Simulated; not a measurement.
# What DFT gives for CaCu4As2

```
Ca As Cu
1.0
     2.05366    3.55705    0.00000
    -2.05366    3.55705    0.00000
     0.00000   -2.37137    7.63939
Ca As Cu
1 2 4
Direct
  0.00000 0.00000 0.00000
  0.24740 0.24740 0.74220
  0.75260 0.75260 0.25780
  0.14340 0.14340 0.43020
  0.85660 0.85660 0.56980
  0.43850 0.43850 0.31550
  0.56150 0.56150 0.68450
```

Method: PBE, with U_eff = 1.85 eV on Cu d (all-electron-ortho-atomic projectors), no spin polarisation; PAW, plane waves to 420 eV, 8×8×8 Γ-centred mesh, fermi-dirac occupations (width 0.1033 eV), atoms fixed.

Question: Is the cell too large or too small?

Answer: The pressure is 4.8 GPa (compression positive), so with the atoms held at these fractions the cell would first expand; the forces are large, so a full relaxation may end otherwise. The principal stresses 4.0, 5.2, 5.2 GPa differ, so its shape would change too.

Question: Which atom feels the largest force, and which way?

Answer: The largest is on As2 (and as large on other atoms): 1.09 eV/Å, components (0.00, 0.00, 1.09). It makes 180° with the line to a nearest neighbour, Cu4 at 2.38 Å, pointing away from it.

Question: What do density and ELF say about some of the short contacts?

Answer: As–Cu at 2.38 Å: least valence density 0.44 e/Å³ and ELF 0.33 there. Cu–Cu at 2.53 Å: least valence density 0.27 e/Å³ and ELF 0.20 there. Ca–As at 3.08 Å: least valence density 0.12 e/Å³ and ELF 0.10 there. Both are smooth PAW fields, read partly inside the augmentation spheres.

Question: What happens at the Fermi level?

Answer: It is a metal, with about 1.1 states/eV a cell as the mean within 0.25 eV of the Fermi level.

Origin: a known structure type with other elements, at an estimated volume, so it need not be a known compound. Caveats: a Hubbard term without moments, so a magnetic state may lie lower.

Cost: the run behind this (7 atoms in its input) needed 2.5 min (wall time) on one thread (processor not recorded). The program was a development build.
